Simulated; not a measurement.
**Fe3B: one candidate structure**

Where does Fe3B go from the start given, structure listed in a database for this formula (Pnma, No. 62)?

Computed with an electronic-structure code (DFT PBE, scalar-relativistic, plane waves, PAW, unless a step's input says otherwise).

The structure is orthorhombic, space group Pnma (No. 62). Conventional cell: a = 5.406 Å, b = 6.661 Å, c = 4.363 Å, α = 90.00°, β = 90.00°, γ = 90.00°. Fe (site symmetry m) is surrounded by 2 B at 2.13 Å. Fe (site symmetry 1) is surrounded by 3 B at 2.07 to 2.28 Å. B (site symmetry m) is surrounded by 8 Fe at 2.07 to 2.28 Å.

Structure file:

```xyz
16
Lattice="5.4062 0.0000 0.0000 0.0000 6.6614 0.0000 0.0000 0.0000 4.3635" Properties=species:S:1:pos:R:3 pbc="T T T"
Fe    5.2973    1.6654    2.6966
Fe    3.6536    3.7039    2.8300
Fe    3.6536    6.2882    2.8300
Fe    0.9505    3.7039    3.7153
Fe    0.9505    6.2882    3.7153
Fe    2.5943    1.6654    3.8486
Fe    2.8119    4.9961    0.5148
Fe    4.4557    0.3732    0.6482
Fe    4.4557    2.9575    0.6482
Fe    1.7526    0.3732    1.5335
Fe    1.7526    2.9575    1.5335
Fe    0.1088    4.9961    1.6669
B     2.0650    4.9961    2.5069
B     4.7681    4.9961    4.0384
B     0.6381    1.6654    0.3251
B     3.3412    1.6654    1.8566
```

The structure above is the start of the run; the results belong to its end.

Formation energies count from the elements, computed with the same settings in runs not shown here.

```
                          quantity                                                                      value
                              cell  a = 5.403 Å, b = 6.647 Å, c = 4.370 Å, α = 90.00°, β = 90.00°, γ = 90.00°
                       space group                                                              Pnma (No. 62)
                            volume                                                               9.81 Å³/atom
                   gap on the mesh                                                               none (metal)
formation energy from the elements                                                             -0.216 eV/atom
                    largest moment                                                                    2.23 μB
```

The space group stayed Pnma, and from the first guess the volume went from 9.82 to 9.81 Å³/atom. With -0.22 eV/atom it lies under the elements, which doesn't yet make it stable against other compounds of them.

**Question.** Which input and command would start the relaxation behind these results?

A: The one used for the relaxation. It is one of several that fit.

input.yaml

```yaml
crystal:
  lattice:
    - [5.406169, 0.0, 0.0]
    - [0.0, 6.661401, 0.0]
    - [0.0, 0.0, 4.363495]
  atoms:
    - { symbol: Fe, position: [0.979871, 0.25, 0.61799], spin: 2.46 }
    - { symbol: Fe, position: [0.675814, 0.556024, 0.648556], spin: 2.14 }
    - { symbol: Fe, position: [0.675814, 0.943976, 0.648556], spin: 2.14 }
    - { symbol: Fe, position: [0.175814, 0.556024, 0.851444], spin: 2.14 }
    - { symbol: Fe, position: [0.175814, 0.943976, 0.851444], spin: 2.14 }
    - { symbol: Fe, position: [0.479871, 0.25, 0.88201], spin: 2.46 }
    - { symbol: Fe, position: [0.520129, 0.75, 0.11799], spin: 2.46 }
    - { symbol: Fe, position: [0.824186, 0.056024, 0.148556], spin: 2.14 }
    - { symbol: Fe, position: [0.824186, 0.443976, 0.148556], spin: 2.14 }
    - { symbol: Fe, position: [0.324186, 0.056024, 0.351444], spin: 2.14 }
    - { symbol: Fe, position: [0.324186, 0.443976, 0.351444], spin: 2.14 }
    - { symbol: Fe, position: [0.020129, 0.75, 0.38201], spin: 2.46 }
    - { symbol: B, position: [0.381972, 0.75, 0.574509], spin: -0.16 }
    - { symbol: B, position: [0.881972, 0.75, 0.925491], spin: -0.16 }
    - { symbol: B, position: [0.118028, 0.25, 0.074509], spin: -0.16 }
    - { symbol: B, position: [0.618028, 0.25, 0.425491], spin: -0.16 }
basis:
  ecutwfc: 420
kpoints:
  mp_grid: { grid: [8, 6, 8] }
hamiltonian:
  xc: pbe
scf:
  occupations: { method: gaussian, width: 0.1 }
output:
  forces: true
  stress: true
  eigenvalues: true
  populations: true
magnetization:
  spin_polarized: true
relax:
  adjacent_minimum: "off"
  f_tol: 0.01
  max_steps: 80
  cell: { stress_tol: 0.05 }
```

Run with:

```bash
$ dft run input.yaml --threads 4 --pin off --max-ram 10240MiB --backend cpu --events-out ev --progress --plain --runs-dir out
```

Wall-clock times with 16 atoms in the input: PBE single point, 45 s; PBE cell relaxation, 12 min. They ran on 4 threads of Arm Neoverse V2. Each time covers all that its run computed. The hosts were shared, and the program was a development build.
